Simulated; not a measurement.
Relaxed sheet of LaSBr:

```
La S Br
1.0
     4.36969    0.00000    0.00000
    -2.18485    3.78426    0.00000
     0.00000    0.00000   32.00000
La S Br
1 1 1
Direct
  0.00000 0.00000 0.50735
  0.33333 0.66667 0.54290
  0.66667 0.33333 0.44975
```

These are results of an electronic-structure code, DFT PBE+D3(BJ), scalar-relativistic, plane waves, PAW, not measurements. Plane waves to 420 eV, a k mesh through Γ of 6×6×1 on the computed 3-atom cell and Gaussian smearing (0.02 eV); no spin polarisation. The sheet is isolated along c (Coulomb cut-off).

Atoms relax at each strain; gaps are the least on the k mesh and, where one was run, the band path; stress is positive in compression. Unstrained, the thickness is 2.981 Å; its gap was read on the k mesh alone and doesn't compare with the rows, so it is left out.

**Question.** How does it respond to biaxial strain?

**Answer.** 
```csv
strain (%),ΔE (meV/cell),σxx (N/m),σyy (N/m),gap,thickness (Å)
-4,76.4,1.96,1.96,3.43 eV,3.198
-2,18.8,0.94,0.94,3.48 eV,3.090
+2,18.3,-0.86,-0.86,3.49 eV,2.874
+4,72.0,-1.66,-1.66,3.38 eV,2.770
+7,215.1,-2.71,-2.71,3.16 eV,2.618
```

Spin-orbit coupling is left out, which matters for the bands of heavy elements. Empty f levels come out too low without a Hubbard U and can form the conduction band's edge or flat bands above it. The sheet is a generated trial structure of the 1T type, which may not exist.

The stresses at ±2 % give slopes of 45 (xx) and 45 N/m (yy), which are C11 + C12 and C22 + C12 of the sheet. The energy agrees: (ΔE₊ + ΔE₋)/(ε²·A) with A = 16.54 Å² is 90 N/m, against their sum of 90 N/m.

Wall time of the runs with 3 atoms in the input, where recorded: PBE+D3(BJ) cell relaxation, 21 s; PBE+D3(BJ) relaxation (5 runs), 19 to 28 s each. They ran on 2 threads of Arm Neoverse V1. Launch command: `dft run input.yaml --threads 2 --pin off --max-ram 4096MiB --backend cpu --events-out ev --progress --plain --runs-dir out`. Each time covers all that its run computed. The hosts were shared, and the program was a development build.
